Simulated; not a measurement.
Method: DFT PBE, scalar-relativistic, plane waves, PAW. All cells share a 420 eV cutoff and Γ-centred k meshes spaced at most about 0.3 Å⁻¹ (about 0.25 or finer for metals, 2π included). No spin polarisation.

All energies are static (0 K, no zero-point motion).

Two relaxed structures of Tl₂Cu₂GeTe:

A. Space group P-6m2 (No. 187), hexagonal, a = 4.274 Å, c = 9.811 Å. Tl has 3 Cu at 3.26 Å, 3 Ge at 3.26 Å, 3 Cu at 3.72 Å and 3 Te at 3.72 Å; Cu on its first site has 3 Te at 2.47 Å, 6 Tl at 3.72 Å and 6 Cu at 4.27 Å; Cu on its second site is surrounded by 3 Ge at 2.47 Å and 6 Tl at 3.26 Å; Ge has 3 Cu at 2.47 Å and 6 Tl at 3.26 Å; Te has 3 Cu at 2.47 Å and 6 Tl at 3.72 Å.

B. Space group P4mm (No. 99), tetragonal, a = 4.094 Å, c = 8.586 Å. Around Tl on its first site lie 4 Te at 3.42 Å, 1 Ge at 3.56 Å, 4 Tl at 3.77 Å, 4 Cu at 4.09 Å and 4 Tl at 4.09 Å; around Tl on its second site lie 4 Ge at 3.11 Å, 4 Cu at 3.33 Å and 4 Tl at 3.77 Å; Cu has 2 Ge at 2.53 Å, 2 Te at 2.67 Å, 4 Cu at 2.90 Å and 2 Tl at 3.33 Å; around Ge lie 4 Cu at 2.53 Å, 4 Tl at 3.11 Å and 1 Tl at 3.56 Å; around Te lie 4 Cu at 2.67 Å and 4 Tl at 3.42 Å.

Task: Which is lower in energy, and by how much?

Result: B is lower, by 58 meV/atom. A has space group P-6m2 (No. 187), 25.9 Å³/atom and no gap on its mesh; B has space group P4mm (No. 99), 24.0 Å³/atom and no gap. The shortest distance is 2.47 Å (Cu–Ge and Cu–Te) in A and 2.53 Å (Cu–Ge) in B. The denser one is the lower, and pressure would at first widen the difference. Both come from invented guesses. The lowest form computed isn't among them: it has space group P-3m1 (No. 164), 26.3 Å³/atom and lies 9 meV/atom below the best shown.

Spin–orbit coupling, which can matter for Te and Tl, is left out. Cells relaxed within their symmetry can be saddle points. Some candidate types were left out of the draw beforehand, so a known form may be missing.
